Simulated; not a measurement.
Theory: DFT PBE, scalar-relativistic, plane waves, PAW. Settings of the last relaxation (8-atom cell): 420 eV, 12×12×6 k points, Gaussian smearing of 0.10 eV, collinear spin.

Formation energies are uncorrected and count from the elements' standard states at the same level.

Question: Suggest a trial structure for a tetragonal metal that holds N and 2 more elements, with a formation energy near −2.16 eV/atom and a density near 5.38 g/cm³, in a cell of 8 atoms.

Answer: Ti₄NO₃, space group P4/mmm (No. 123). Around Ti on a site of symmetry 4mm lie 1 N at 2.06 Å and 5 O at 2.14–2.23 Å; Ti on a site of symmetry 4/mmm has 4 N at 2.14 Å and 2 O at 2.15 Å; N is surrounded by 6 Ti at 2.06–2.14 Å; O on a site of symmetry 4mm has 6 Ti at 2.14–2.15 Å; 2 more sites not described.

```cif
data_structure
_symmetry_space_group_name_H-M 'P 1'
_symmetry_Int_Tables_number 1
_cell_length_a 3.0202
_cell_length_b 3.0202
_cell_length_c 8.5694
_cell_angle_alpha 90.000
_cell_angle_beta 90.000
_cell_angle_gamma 90.000
_cell_volume 78.17
loop_
_atom_site_label
_atom_site_type_symbol
_atom_site_fract_x
_atom_site_fract_y
_atom_site_fract_z
_atom_site_occupancy
Ti1 Ti 0.00000 0.00000 0.75985 1
Ti2 Ti 0.50000 0.50000 0.00000 1
Ti3 Ti 0.00000 0.00000 0.24015 1
Ti4 Ti 0.50000 0.50000 0.50000 1
N1 N 0.00000 0.00000 0.00000 1
O1 O 0.50000 0.50000 0.25066 1
O2 O 0.00000 0.00000 0.50000 1
O3 O 0.50000 0.50000 0.74934 1
```

| Quantity | Value |
| --- | --- |
| Volume per atom | 9.77 Å³ |
| Density | 5.38 g/cm³ |
| Energy over the elements | −2.16 eV/atom |
| Gap on the 12×12×6 mesh of the 8-atom cell | 0 eV (a metal) |
| Net moment per atom | 0.00 μB |
| Moment by site | all under 0.1 μB |

It was reached by relaxing an invented guess, and it needn't be the stable form of this composition. The answer needn't be unique; the calculation gave this one.

Symmetry constrained the relaxation, so the result can be a saddle point. Another cell of Ti4NO3 relaxed alike, in P-6m2, lies 47 meV/atom lower, so this cell isn't the stable form at this level. Site moments count only spheres around the atoms; the net moment includes the space between them.

Wall times with 8 atoms in the input, where recorded: PBE single point, 19 s; PBE cell relaxation (3 runs), 94 s to 6.3 min each. They ran on one thread of Intel Xeon 6975P-C (Granite Rapids). Launch command: `dft run input.yaml --threads 1 --pin off --max-ram 2560MiB --backend cpu --events-out ev --progress --plain --runs-dir out`. The times give a sense of scale, and aren't a controlled comparison. The hosts were shared, so the times are rough. The program was a development build.
